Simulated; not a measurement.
A decomposition energy, worked out: InGa3N4

Method: DFT PBE, scalar-relativistic, plane waves, PAW. All cells share a 420 eV cutoff and Γ-centred k meshes spaced at most about 0.3 Å⁻¹ (2π included). No spin polarisation.

The zero of energy is the elements' standard structures at the same level (N₂ as a molecule); no fitted shifts are applied.

These are static total energies at zero pressure.

A trial structure of InGa3N4 (reached from: In and Ga ordered on zinc blende sites; relaxed: space group P-4m2 (No. 115), a = 3.294 Å, c = 9.398 Å) has a formation energy of -0.262 eV/atom. At its composition the lowest mixture among the elements and 10 reference phases computed alike (others may be missing) consists of these:

```csv
phase,source,ΔE_f (eV/atom)
In (solid),element,-0.002
N2 (gas),element,0.000
GaN (P6_3mc),Materials Project,-0.443
```

The lowest database cell of In (-0.002) lies slightly below the reference, hence the non-zero entry.

Task: Write the balanced decomposition and find its energy per atom, per formula unit and per mole of formula units.

Result: Balancing In, Ga and N gives 2 InGa3N4 → 2 In + N2 + 6 GaN. The left side holds 16 atoms, and the products take 2/16 (In), 2/16 (N2) and 12/16 (GaN) of them. The mixture therefore lies at 2/16 × (-0.002) + 2/16 × (0.000) + 12/16 × (-0.443) = -0.333 eV/atom. The reaction energy is -0.333 − (-0.262) = -0.071 eV/atom. Times 8 atoms that is -0.568 eV per InGa3N4, and times 96.485 it is -55 kJ per mole of InGa3N4. Decomposition is downhill, so the trial structure is unstable against this mixture. Entropy of the gas would favour the products further at finite temperature.
